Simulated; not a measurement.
**NaNbSe₂: relaxation**

Run with:

```bash
dft run input.yaml --threads 2 --pin off --max-ram 2560MiB --backend cpu --events-out ev --progress --plain --runs-dir out
```

The input file (plane waves):

```yaml
crystal:
  lattice:
    - [1.654192, 2.86514, 0.0]
    - [-1.654192, 2.86514, 0.0]
    - [0.0, 0.0, 16.042449]
  atoms:
    - { symbol: Se, position: [0.3333, 0.3334, 0.153] }
    - { symbol: Se, position: [0.6666, 0.6667, 0.653] }
    - { symbol: Se, position: [0.3333, 0.3334, 0.347] }
    - { symbol: Se, position: [0.6667, 0.6667, 0.847] }
    - { symbol: Na, position: [0.0, 0.0, 0.0] }
    - { symbol: Na, position: [0.0, 0.0, 0.5] }
    - { symbol: Nb, position: [0.0, 0.0, 0.25] }
    - { symbol: Nb, position: [0.0, 0.0, 0.75] }
  symmetry: { tolerance: 0.0003 }
kpoints:
  mp_grid: { grid: [9, 9, 2], shift: [0, 0, 0] }
magnetization:
  spin_polarized: false
scf:
  occupations: { method: gaussian, width: 0.0568 }
  lower_state_search: "off"
hamiltonian:
  pseudopotentials: { kind: paw }
  xc: pbe
basis:
  ecutwfc: 420
  fft_grid_basis: typed
relax:
  max_steps: 40
output:
  forces: true
  stress: true
  eigenvalues: true
  bader: true
  populations: true
  elf: true
  write_potential: true
  volumetric_format: npy
  dos:
    e_range: [-12, 8]
    de: 0.05
    projected: { site_lists: { Na: [Na], Nb: [Nb], Se: [Se] } }
checkpoint:
  read: saved_state
```

Origin of the cell: a known structure type with other elements, at an estimated volume, so it need not be a known compound.

The saved state is a converged single point of the same cell.

Steps:

| step | ΔF (meV/atom) | max force component (eV/Å) | SCF iterations | step was |
| --- | --- | --- | --- | --- |
| 1 | 0.0 | 3.259 | 6 | accepted |
| 2 | -147.2 | 0.038 | 6 | accepted |
| 3 | -147.2 | 0.039 | 5 | accepted |
| 4 | -147.3 | 0.002 | 6 | accepted |

The starting structure.

Space group P6_3/mmc (No. 194); the run's cell has a = 3.308 Å, b = 3.308 Å, c = 16.042 Å, α = 90.00°, β = 90.00°, γ = 60.00°. Shortest distances: Nb–Se 2.46 Å, Na–Se 3.11 Å, Se–Se 3.11 Å, Na–Na 3.31 Å, Nb–Nb 3.31 Å.

The relaxed structure.

Space group P6_3/mmc (No. 194); the run's cell has a = 3.308 Å, b = 3.308 Å, c = 16.042 Å, α = 90.00°, β = 90.00°, γ = 60.00°. Shortest distances: Nb–Se 2.59 Å, Na–Se 2.96 Å, Se–Se 3.31 Å, Na–Na 3.31 Å, Nb–Nb 3.31 Å.

```
CELL_PARAMETERS angstrom
1.65419 2.86514 0.00000
-1.65419 2.86514 0.00000
0.00000 0.00000 16.04245
ATOMIC_POSITIONS crystal
Se 0.33333 0.33333 0.14103
Se 0.66667 0.66667 0.64103
Se 0.33333 0.33333 0.35897
Se 0.66667 0.66667 0.85897
Na 0.00000 0.00000 0.00000
Na 0.00000 0.00000 0.50000
Nb 0.00000 0.00000 0.25000
Nb 0.00000 0.00000 0.75000
```

- Free energy lowered by: 147.3 meV/atom
- Final pressure: 7.65 GPa
- Relaxation steps listed: 4

Caveats: the SCF threshold is looser than advised for a stress; the relaxation held the start's symmetry, so the end may be a saddle point.

Time: 74 s of wall time on 2 CPU thread(s) of a shared host, from a saved density.
